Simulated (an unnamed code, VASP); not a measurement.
# Two plane-wave programs on ZnSe

```
CELL_PARAMETERS angstrom
0.04683 2.90035 2.90035
2.90035 0.04683 2.90035
2.90035 2.90035 0.04683
ATOMIC_POSITIONS crystal
Zn 0.00121 0.00121 0.00121
Se 0.24879 0.24879 0.24879
```

Change from the starting cell: strained cell.

Alike in both runs: functional PBE; k mesh 9 × 9 × 9; occupations gaussian, width 0.02 eV; no spin polarisation.

The unnamed code relaxed the structure, and its values are those at the end. VASP's run is a single point on that final structure, the one shown.

```csv
,VASP,unnamed code
version,VASP 6.6.1,unnamed code
potentials or method,"VASP PAW PBE potentials, release 64 (Zn, Se)","scalar-relativistic, plane waves, PAW"
plane-wave cutoff (eV),520,420
valence electrons in the cell,18,28
```

```tsv
	VASP	unnamed code	unnamed code less VASP
gap on the k mesh at the Fermi level (eV)	1.06	1.06	0.000
least direct gap on the mesh (eV)	1.06	1.06	0.000
pressure (GPa)	-0.4	-0.6	-0.19
```

With one functional, cell and mesh, what is left measures potentials, basis and numerics. The two sets of potentials don't hold the same shells in valence. The unnamed code warned: «stress_scf_threshold_loose».

Time and hardware:

- unnamed code: 2.4 s of wall time on 4 threads of an Intel Xeon Platinum 8488C (Sapphire Rapids), started by `dft run input.yaml --threads 4 --pin off --max-ram 8192MiB --backend cpu --events-out ev --progress --plain --runs-dir out`.

Each run was timed once on a shared host, so it is rough. The unnamed code's time covers its whole relaxation, of 2 steps. The unnamed code was a development build.
